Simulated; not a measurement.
These are results of DFT PBE, scalar-relativistic, plane waves, PAW, and for the lanthanide a 4f-in-core norm-conserving potential, in the program, not measurements. Several structures of SrPr₂C₂ were relaxed, and the powder pattern of one of them was computed from 10° to 70° in 2θ (λ = 1.5406 Å; lines under 1 % are left out).

Cu Kα1 powder pattern (kinematic, no thermal factors).
```csv
2θ (°),relative intensity
16.60,18
26.32,41
26.93,100
29.38,20
29.92,44
29.95,2
33.07,47
33.95,20
40.27,32
42.45,41
42.85,2
45.61,14
45.87,14
45.89,4
51.32,20
51.77,10
52.78,5
54.75,1
55.15,8
55.19,6
55.51,14
55.76,5
56.10,2
59.31,22
60.28,7
60.96,11
61.88,11
62.17,5
68.70,7
68.75,11
69.39,1
```

**Question.** Which structure gives it?
1.

```
Sr Pr C
1.0
     4.67256    0.00000    0.00000
     0.00000    1.95950    8.83192
     0.00000   -1.95950    8.83192
Sr Pr C
1 2 2
Direct
  0.00000 0.73694 0.73694
  0.50000 0.39448 0.39448
  0.00000 0.02671 0.02671
  0.85950 0.88477 0.88477
  0.14050 0.88477 0.88477
```

2.

```
Sr Pr C
1.0
    -1.76431    2.98399    5.96178
     1.76431   -2.98399    5.96178
     1.76431    2.98399   -5.96178
Sr Pr C
1 2 2
Direct
  0.00000 0.00000 0.00000
  0.65833 0.15833 0.50000
  0.34167 0.84167 0.50000
  0.61492 0.50000 0.11492
  0.38508 0.50000 0.88508
```

3.

```
Sr Pr C
1.0
     4.51540    0.00000    0.00000
    -2.25770    3.91045    0.00000
     0.00000    0.00000    7.07814
Sr Pr C
1 2 2
Direct
  0.00000 0.00000 0.00000
  0.33333 0.66667 0.63616
  0.66667 0.33333 0.36384
  0.00000 0.00000 0.59703
  0.00000 0.00000 0.40298
```

**Answer.** 2. Its strongest line, at 2θ = 26.93°, has d = λ/(2 sin θ) = 3.308 Å and is the (0 1 3) reflection of the conventional Immm cell with a = 3.529 Å, b = 5.968 Å, c = 11.924 Å. The others have their strongest lines at 30.2° (1); 26.0° (3).

The cells needn't be stable.

The lanthanide is trivalent by construction, without f bands, f moments or other valences.
